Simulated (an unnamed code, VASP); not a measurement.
# MoH5 in VASP and in the unnamed code

Contents of INCAR:

```
SYSTEM = MoH5
  PREC = Accurate
  ENCUT = 600
  EDIFF = 1E-7
  ISMEAR = 0
  SIGMA = 0.1
  LREAL = .FALSE.
  LASPH = .TRUE.
  NELM = 80
  ALGO = Normal
  ISIF = 3
  LWAVE = .FALSE.
  LCHARG = .FALSE.
  GGA = PE
  IBRION = 2
  NSW = 90
  EDIFFG = -0.04
```

The input KPOINTS:

```
Automatic mesh
0
G
  6 6 6
  0 0 0
```

POSCAR

```
MoH5
1.0
    0.0000000000      3.0208249600      3.0208249600
    3.0208249600      0.0000000000      3.0208249600
    3.0208249600      3.0208249600      0.0000000000
H Mo
5 1
Direct
    0.1250000000      0.6250000000      0.6250000000
    0.6250000000      0.6250000000      0.6250000000
    0.6250000000      0.1250000000      0.6250000000
    0.6250000000      0.6250000000      0.1250000000
    0.2500000000      0.2500000000      0.2500000000
    0.0000000000      0.0000000000      0.0000000000
```

Input for the unnamed code:

```yaml
crystal:
  lattice:
    - [0.0, 3.02082496, 3.02082496]
    - [3.02082496, 0.0, 3.02082496]
    - [3.02082496, 3.02082496, 0.0]
  atoms:
    - { symbol: H, position: [0.125, 0.625, 0.625] }
    - { symbol: H, position: [0.625, 0.625, 0.625] }
    - { symbol: H, position: [0.625, 0.125, 0.625] }
    - { symbol: H, position: [0.625, 0.625, 0.125] }
    - { symbol: H, position: [0.25, 0.25, 0.25] }
    - { symbol: Mo, position: [0.0, 0.0, 0.0] }
basis:
  ecutwfc: 420
kpoints:
  mp_grid: { grid: [6, 6, 6] }
hamiltonian:
  xc: pbe
scf:
  occupations: { method: gaussian, width: 0.1 }
  lower_state_search: "off"
output:
  forces: true
  stress: true
  eigenvalues: true
relax:
  adjacent_minimum: "off"
  f_tol: 0.04
  max_steps: 70
  cell: { stress_tol: 0.4 }
```

Change from the starting cell: species swapped into the ErCu5 type (F-43m, No. 216).

Alike in both runs: task relaxation of cell and atoms; functional PBE; k mesh 6 × 6 × 6; occupations gaussian, width 0.1 eV; no spin polarisation.

|  | VASP | unnamed code |
| --- | --- | --- |
| version | VASP 6.6.1 | unnamed code |
| potentials or method | VASP PAW PBE potentials, release 64 (H, Mo_sv) | scalar-relativistic, plane waves, PAW |
| plane-wave cutoff (eV) | 600 | 420 |
| valence electrons in the cell | 19 | 19 |

The unnamed code gave:

| Quantity | Value |
| --- | --- |
| gap on the k mesh at the Fermi level, each at its own relaxed structure (eV) | none |
| relaxed volume (Å³/atom) | 4.81 |
| relaxed cell length with the largest relative difference (Å) | 3.444 |
| energy change over the relaxation (meV/atom) | -770 |

Question: What did VASP give for the same quantities?

Answer: gap on the k mesh at the Fermi level, each at its own relaxed structure (eV): none; relaxed volume (Å³/atom): 4.83; relaxed cell length with the largest relative difference (Å): 3.448; energy change over the relaxation (meV/atom): -768.

A gap of «none» marks a metal or a gap that the smearing closes.

Caveats: the volume moved by over 15 % (VASP).

Cost of the runs:

|  | VASP | unnamed code |
| --- | --- | --- |
| wall time | not given | 25 s |
| run on | 1 core | 1 thread |
| processor | Intel Xeon 6975P-C (Granite Rapids) | Intel Xeon at 2.5 GHz (Skylake/Cascade Lake) |
| launch command | `mpirun -np 1 vasp_std > vasp.out` | `dft run input.yaml --threads 1 --pin off --max-ram 2560MiB --backend cpu --events-out ev --progress --plain --runs-dir out` |

Each time is that of a single run on a shared host, so it is rough. The unnamed code's time covers its whole relaxation, of 9 steps. The unnamed code was a development build.
